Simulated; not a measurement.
# 128-atom supercell of rocksalt BaO

What do PBEsol, HSE06 and r²SCAN give for the perfect crystal in this cell, and at what cost?

Program: an electronic-structure code, PAW, plane waves. These are calculated values, not measurements.

### 1 The starting cell

128 atoms (64 O, 64 Ba); a = 15.529 Å, b = 15.529 Å, c = 15.529 Å, α = 60.00°, β = 60.00°, γ = 60.00°.

Steps to follow: (2) PBEsol single point at the single k point (¼, ¼, ¼), on 1 × NVIDIA GB300 Max-Q with 8 threads of Arm Neoverse-V2; (3) HSE06 single point at the single k point (¼, ¼, ¼), on 1 × NVIDIA GB300 Max-Q with 8 threads of Arm Neoverse-V2; (4) r²SCAN single point at the single k point (¼, ¼, ¼), on 1 × NVIDIA GB300 Max-Q with 8 threads of Arm Neoverse-V2.

### 2 PBEsol single point

in.yaml

```yaml
crystal:
  lattice:
    - [0.000000, 10.980756, 10.980756]
    - [10.980756, 0.000000, 10.980756]
    - [10.980756, 10.980756, 0.000000]
  atoms:
    - { symbol: O, position: [0.375000, 0.125000, 0.125000] }
    - { symbol: O, position: [0.875000, 0.125000, 0.125000] }
    - { symbol: O, position: [0.125000, 0.375000, 0.375000] }
    - { symbol: O, position: [0.375000, 0.625000, 0.125000] }
    - { symbol: O, position: [0.375000, 0.125000, 0.625000] }
    - { symbol: O, position: [0.625000, 0.375000, 0.375000] }
    - { symbol: O, position: [0.875000, 0.625000, 0.125000] }
    - { symbol: O, position: [0.875000, 0.125000, 0.625000] }
    - { symbol: O, position: [0.125000, 0.875000, 0.375000] }
    - { symbol: O, position: [0.125000, 0.375000, 0.875000] }
    - { symbol: O, position: [0.375000, 0.625000, 0.625000] }
    - { symbol: O, position: [0.625000, 0.875000, 0.375000] }
    - { symbol: O, position: [0.625000, 0.375000, 0.875000] }
    - { symbol: O, position: [0.875000, 0.625000, 0.625000] }
    - { symbol: O, position: [0.125000, 0.875000, 0.875000] }
    - { symbol: O, position: [0.625000, 0.875000, 0.875000] }
    - { symbol: O, position: [0.125000, 0.375000, 0.125000] }
    - { symbol: O, position: [0.375000, 0.125000, 0.375000] }
    - { symbol: O, position: [0.625000, 0.375000, 0.125000] }
    - { symbol: O, position: [0.875000, 0.125000, 0.375000] }
    - { symbol: O, position: [0.125000, 0.875000, 0.125000] }
    - { symbol: O, position: [0.125000, 0.375000, 0.625000] }
    - { symbol: O, position: [0.375000, 0.625000, 0.375000] }
    - { symbol: O, position: [0.625000, 0.875000, 0.125000] }
    - { symbol: O, position: [0.375000, 0.125000, 0.875000] }
    - { symbol: O, position: [0.625000, 0.375000, 0.625000] }
    - { symbol: O, position: [0.875000, 0.625000, 0.375000] }
    - { symbol: O, position: [0.875000, 0.125000, 0.875000] }
    - { symbol: O, position: [0.125000, 0.875000, 0.625000] }
    - { symbol: O, position: [0.375000, 0.625000, 0.875000] }
    - { symbol: O, position: [0.625000, 0.875000, 0.625000] }
    - { symbol: O, position: [0.875000, 0.625000, 0.875000] }
    - { symbol: O, position: [0.125000, 0.125000, 0.375000] }
    - { symbol: O, position: [0.375000, 0.375000, 0.125000] }
    - { symbol: O, position: [0.625000, 0.125000, 0.375000] }
    - { symbol: O, position: [0.875000, 0.375000, 0.125000] }
    - { symbol: O, position: [0.125000, 0.625000, 0.375000] }
    - { symbol: O, position: [0.375000, 0.875000, 0.125000] }
    - { symbol: O, position: [0.125000, 0.125000, 0.875000] }
    - { symbol: O, position: [0.375000, 0.375000, 0.625000] }
    - { symbol: O, position: [0.625000, 0.625000, 0.375000] }
    - { symbol: O, position: [0.875000, 0.875000, 0.125000] }
    - { symbol: O, position: [0.625000, 0.125000, 0.875000] }
    - { symbol: O, position: [0.875000, 0.375000, 0.625000] }
    - { symbol: O, position: [0.125000, 0.625000, 0.875000] }
    - { symbol: O, position: [0.375000, 0.875000, 0.625000] }
    - { symbol: O, position: [0.625000, 0.625000, 0.875000] }
    - { symbol: O, position: [0.875000, 0.875000, 0.625000] }
    - { symbol: O, position: [0.125000, 0.125000, 0.125000] }
    - { symbol: O, position: [0.625000, 0.125000, 0.125000] }
    - { symbol: O, position: [0.125000, 0.625000, 0.125000] }
    - { symbol: O, position: [0.125000, 0.125000, 0.625000] }
    - { symbol: O, position: [0.375000, 0.375000, 0.375000] }
    - { symbol: O, position: [0.625000, 0.625000, 0.125000] }
    - { symbol: O, position: [0.625000, 0.125000, 0.625000] }
    - { symbol: O, position: [0.875000, 0.375000, 0.375000] }
    - { symbol: O, position: [0.125000, 0.625000, 0.625000] }
    - { symbol: O, position: [0.375000, 0.875000, 0.375000] }
    - { symbol: O, position: [0.375000, 0.375000, 0.875000] }
    - { symbol: O, position: [0.625000, 0.625000, 0.625000] }
    - { symbol: O, position: [0.875000, 0.875000, 0.375000] }
    - { symbol: O, position: [0.875000, 0.375000, 0.875000] }
    - { symbol: O, position: [0.375000, 0.875000, 0.875000] }
    - { symbol: O, position: [0.875000, 0.875000, 0.875000] }
    - { symbol: Ba, position: [0.000000, 0.000000, 0.000000] }
    - { symbol: Ba, position: [0.500000, 0.000000, 0.000000] }
    - { symbol: Ba, position: [0.000000, 0.500000, 0.000000] }
    - { symbol: Ba, position: [0.000000, 0.000000, 0.500000] }
    - { symbol: Ba, position: [0.250000, 0.250000, 0.250000] }
    - { symbol: Ba, position: [0.500000, 0.500000, 0.000000] }
    - { symbol: Ba, position: [0.500000, 0.000000, 0.500000] }
    - { symbol: Ba, position: [0.750000, 0.250000, 0.250000] }
    - { symbol: Ba, position: [0.000000, 0.500000, 0.500000] }
    - { symbol: Ba, position: [0.250000, 0.750000, 0.250000] }
    - { symbol: Ba, position: [0.250000, 0.250000, 0.750000] }
    - { symbol: Ba, position: [0.500000, 0.500000, 0.500000] }
    - { symbol: Ba, position: [0.750000, 0.750000, 0.250000] }
    - { symbol: Ba, position: [0.750000, 0.250000, 0.750000] }
    - { symbol: Ba, position: [0.250000, 0.750000, 0.750000] }
    - { symbol: Ba, position: [0.750000, 0.750000, 0.750000] }
    - { symbol: Ba, position: [0.000000, 0.000000, 0.250000] }
    - { symbol: Ba, position: [0.250000, 0.250000, 0.000000] }
    - { symbol: Ba, position: [0.500000, 0.000000, 0.250000] }
    - { symbol: Ba, position: [0.750000, 0.250000, 0.000000] }
    - { symbol: Ba, position: [0.000000, 0.500000, 0.250000] }
    - { symbol: Ba, position: [0.250000, 0.750000, 0.000000] }
    - { symbol: Ba, position: [0.000000, 0.000000, 0.750000] }
    - { symbol: Ba, position: [0.250000, 0.250000, 0.500000] }
    - { symbol: Ba, position: [0.500000, 0.500000, 0.250000] }
    - { symbol: Ba, position: [0.750000, 0.750000, 0.000000] }
    - { symbol: Ba, position: [0.500000, 0.000000, 0.750000] }
    - { symbol: Ba, position: [0.750000, 0.250000, 0.500000] }
    - { symbol: Ba, position: [0.000000, 0.500000, 0.750000] }
    - { symbol: Ba, position: [0.250000, 0.750000, 0.500000] }
    - { symbol: Ba, position: [0.500000, 0.500000, 0.750000] }
    - { symbol: Ba, position: [0.750000, 0.750000, 0.500000] }
    - { symbol: Ba, position: [0.000000, 0.250000, 0.000000] }
    - { symbol: Ba, position: [0.250000, 0.000000, 0.250000] }
    - { symbol: Ba, position: [0.500000, 0.250000, 0.000000] }
    - { symbol: Ba, position: [0.750000, 0.000000, 0.250000] }
    - { symbol: Ba, position: [0.000000, 0.750000, 0.000000] }
    - { symbol: Ba, position: [0.000000, 0.250000, 0.500000] }
    - { symbol: Ba, position: [0.250000, 0.500000, 0.250000] }
    - { symbol: Ba, position: [0.500000, 0.750000, 0.000000] }
    - { symbol: Ba, position: [0.250000, 0.000000, 0.750000] }
    - { symbol: Ba, position: [0.500000, 0.250000, 0.500000] }
    - { symbol: Ba, position: [0.750000, 0.500000, 0.250000] }
    - { symbol: Ba, position: [0.750000, 0.000000, 0.750000] }
    - { symbol: Ba, position: [0.000000, 0.750000, 0.500000] }
    - { symbol: Ba, position: [0.250000, 0.500000, 0.750000] }
    - { symbol: Ba, position: [0.500000, 0.750000, 0.500000] }
    - { symbol: Ba, position: [0.750000, 0.500000, 0.750000] }
    - { symbol: Ba, position: [0.250000, 0.000000, 0.000000] }
    - { symbol: Ba, position: [0.750000, 0.000000, 0.000000] }
    - { symbol: Ba, position: [0.000000, 0.250000, 0.250000] }
    - { symbol: Ba, position: [0.250000, 0.500000, 0.000000] }
    - { symbol: Ba, position: [0.250000, 0.000000, 0.500000] }
    - { symbol: Ba, position: [0.500000, 0.250000, 0.250000] }
    - { symbol: Ba, position: [0.750000, 0.500000, 0.000000] }
    - { symbol: Ba, position: [0.750000, 0.000000, 0.500000] }
    - { symbol: Ba, position: [0.000000, 0.750000, 0.250000] }
    - { symbol: Ba, position: [0.000000, 0.250000, 0.750000] }
    - { symbol: Ba, position: [0.250000, 0.500000, 0.500000] }
    - { symbol: Ba, position: [0.500000, 0.750000, 0.250000] }
    - { symbol: Ba, position: [0.500000, 0.250000, 0.750000] }
    - { symbol: Ba, position: [0.750000, 0.500000, 0.500000] }
    - { symbol: Ba, position: [0.000000, 0.750000, 0.750000] }
    - { symbol: Ba, position: [0.500000, 0.750000, 0.750000] }
  symmetry: { detect: false }
kpoints:
  mp_grid: { grid: [1, 1, 1], shift: [0.25, 0.25, 0.25] }
hamiltonian:
  xc: pbesol
scf:
  occupations: { method: fermi_dirac, width: 0.01 }
output:
  forces: true
  eigenvalues: true
  stress: true
  populations: true
  eigenstates: { kpoints: [[0.25, 0.25, 0.25]], e_range: [-6.0, 6.0], localisation: true }
```

Run with:

```sh
dft run in.yaml --threads 8 --pin off --max-ram 118750MiB --runs-dir r --events-out ev --progress --plain --backend cuda --devices 0,
```

From the report of the run (the log itself wasn't saved):

```
                   item            value
            plane waves            51493
               k points                1
                  bands              640
              electrons             1024
         SCF iterations                8
       free energy (eV)     -411269.6200
E at zero smearing (eV)     -411269.6200
      Fermi energy (eV)            9.734
   largest force (eV/Å)  0.000 on atom 1
         pressure (GPa)            -0.02
```

Run time: 37 s. Hardware: 1 × NVIDIA GB300 Max-Q with 8 threads of Arm Neoverse-V2, shared host; peak host memory 5.6 GiB.

Spacing of the frontier levels at the single k point (¼, ¼, ¼): 2.02 eV (8.726 to 10.741 eV).

The states next to the gap (eigenstates.tsv), from the top filled level:

```
level (eV)  spin  filling  atoms sharing it  main element  its share  largest atom
     -0.20  both     2.00              58.0             O       0.85             –
     -0.20  both     2.00              58.7             O       0.85             –
      0.00  both     2.00              84.0             O       0.86             –
      0.00  both     2.00              84.0             O       0.86             –
      0.00  both     2.00              84.0             O       0.86             –
      2.02  both     0.00             119.9            Ba       0.63             –
      2.02  both     0.00             119.9            Ba       0.63             –
      2.02  both     0.00             119.9            Ba       0.63             –
```

### 3 Single point with HSE06

Edit in.yaml of step 2 so:

```diff
@@ -138,3 +138,3 @@
 hamiltonian:
-  xc: pbesol
+  xc: hse06
 scf:
@@ -144,3 +144,2 @@
   eigenvalues: true
-  stress: true
   populations: true
```

Run with:

```sh
dft run in.yaml --threads 8 --pin off --max-ram 118750MiB --runs-dir r --events-out ev --progress --plain --backend cuda --devices 0,
```

The log of this run was not kept. Its report gave:

```
                   item            value
            plane waves            51493
               k points                1
                  bands              640
              electrons             1024
         SCF iterations               19
   outer exchange loops                2
       free energy (eV)     -417542.8695
E at zero smearing (eV)     -417542.8695
      Fermi energy (eV)            9.649
   largest force (eV/Å)  0.000 on atom 1
```

Run time: 3.7 min. Hardware: 1 × NVIDIA GB300 Max-Q with 8 threads of Arm Neoverse-V2, shared host; peak host memory 10 GiB.

At the single k point (¼, ¼, ¼) the filled levels end at 7.948 eV and the empty ones begin at 11.350 eV, a spacing of 3.40 eV.

Frontier states and how far they spread:

```
level (eV)  spin  filling  atoms sharing it  main element  its share  largest atom
     -0.21  both     2.00              57.2             O       0.86             –
     -0.21  both     2.00              57.8             O       0.86             –
      0.00  both     2.00              84.6             O       0.86             –
      0.00  both     2.00              84.6             O       0.86             –
      0.00  both     2.00              84.6             O       0.86             –
      3.40  both     0.00             119.7            Ba       0.63             –
      3.40  both     0.00             119.7            Ba       0.63             –
      3.40  both     0.00             119.7            Ba       0.63             –
```

### 4 r²SCAN on the same atoms

Edit in.yaml of step 3 so:

```diff
@@ -138,3 +138,3 @@
 hamiltonian:
-  xc: hse06
+  xc: r2scan
 scf:
```

Run with:

```sh
dft run in.yaml --threads 8 --pin off --max-ram 118750MiB --runs-dir r --events-out ev --progress --plain --backend cuda --devices 0,
```

Only the run's report was kept, not its log:

```
                   item            value
            plane waves            67097
               k points                1
                  bands              640
              electrons             1024
         SCF iterations                8
       free energy (eV)     -418300.9656
E at zero smearing (eV)     -418300.9656
      Fermi energy (eV)            9.889
   largest force (eV/Å)  0.000 on atom 1
```

Wall time 54 s (1 × NVIDIA GB300 Max-Q with 8 threads of Arm Neoverse-V2, shared host); peak host memory 11 GiB.

Spacing of the frontier levels at the single k point (¼, ¼, ¼): 2.45 eV (8.664 to 11.115 eV).

Frontier states and how far they spread:

```
level (eV)  spin  filling  atoms sharing it  main element  its share  largest atom
     -0.20  both     2.00              56.6             O       0.86             –
     -0.20  both     2.00              56.9             O       0.86             –
      0.00  both     2.00              82.9             O       0.87             –
      0.00  both     2.00              82.9             O       0.87             –
      0.00  both     2.00              82.9             O       0.87             –
      2.45  both     0.00             119.1            Ba       0.64             –
      2.45  both     0.00             119.1            Ba       0.64             –
      2.45  both     0.00             119.1            Ba       0.64             –
```

### 5 Summary of results

| level | time | top filled to lowest empty (eV) | energy (eV/atom) | pressure (GPa) |
| --- | --- | --- | --- | --- |
| PBEsol | 37 s (GPU) | 2.02 | -3213.0439 | -0.02 |
| HSE06 | 3.7 min (GPU) | 3.40 | -3262.0537 | - |
| r²SCAN | 54 s (GPU) | 2.45 | -3267.9763 | - |

**Reading.** At the same k points, PBEsol gives a spacing 1.39 eV smaller and r²SCAN gives a spacing 0.95 eV smaller than the 3.40 eV of HSE06. Exact exchange costs time: HSE06 ran about 5.9 times as long as PBEsol on the same kind of device. With one k point the spacing samples only the states that fold onto it, so it can exceed the gap over the zone.
